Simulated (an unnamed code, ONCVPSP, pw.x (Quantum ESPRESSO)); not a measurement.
**titanium: does the ONCV potential hold in the solid?**

* Element: Ti (Z = 22)
* Generator: ONCVPSP 4.0.1.1 (patched build)
* Type: optimised norm-conserving Vanderbilt (ONCV)
* Functional: LDA (Perdew-Wang 92)
* Relativity: scalar-relativistic
* Frozen core: [Ne]
* Valence charge: 12
* Reference configuration: 3s2 3p6 3d2 4s2
* Partial waves: 3s+4s: rc 2.00 bohr, ncon 5, nbas 9, qcut 7 1/bohr, 2 projectors; 3p: rc 1.40 bohr, ncon 4, nbas 7, qcut 9.6 1/bohr, 2 projectors, debl 2.6 Ha; 3d: rc 1.85 bohr, ncon 4, nbas 8, qcut 10 1/bohr, 1 projector; f scattering state at 0.12 Ha: rc 1.65 bohr, ncon 4, nbas 8, qcut 6.4 1/bohr, 2 projectors, debl 0.6 Ha
* Local potential: polynomial inside 0.90 bohr (lpopt 5, dvloc0 2 Ha)
* Core correction: Teter function, fcfact 2, rcfact 1.05

Crystal test: fcc Ti in pw.x 7.5, no spin, 14³ k-points, Fermi–Dirac smearing 0.01 Ry, cutoffs 85/340 Ry. The reference is all-electron LAPW (unnamed code) with the same functional, mesh and smearing; V0 and B0 come from Birch–Murnaghan fits to the pressures at five volumes. Errors are pseudo minus all-electron; Δ is the rms difference of the E(V) curves that follow from these fits, minima aligned, over ±6 % about the mean V0. Mesh and smearing are coarse, so the numbers serve the comparison and aren't converged zero-temperature values; the lattice is a test structure that the element need not adopt.

All-electron: a0 = 4.008 Å (V0 = 16.10 Å³/atom), B0 = 120.2 GPa.

Question: How far does the potential miss the all-electron equation of state?

Answer: mean pressure error (GPa): +0.34; a0 (Å): 4.012; a0 error (%): +0.09; B0 error (%): +0.1; Δ (meV/atom): 1.2.

```csv
V (Å³/atom),P all-electron (GPa),P pseudo (GPa)
15.284,6.79,7.20
15.686,3.24,3.61
16.088,0.06,0.40
16.490,-2.79,-2.48
16.892,-5.35,-5.06
```

Question: At the middle volume, how do free energy and pressure move when the wave cutoff is lowered (ecutrho kept at four times it)?

Answer:

| cutoff (Ry) | shift of F (meV/atom) | shift of P (GPa) |
| --- | --- | --- |
| 38 | +2693.6 | -86.67 |
| 51 | +408.0 | -21.97 |
| 68 | +16.6 | -1.59 |

The run at the middle volume (104 k-points, 8 iterations) took about 32 s on one core of a shared host (Neoverse-N1, 64 threads, 124 GiB, load 57).
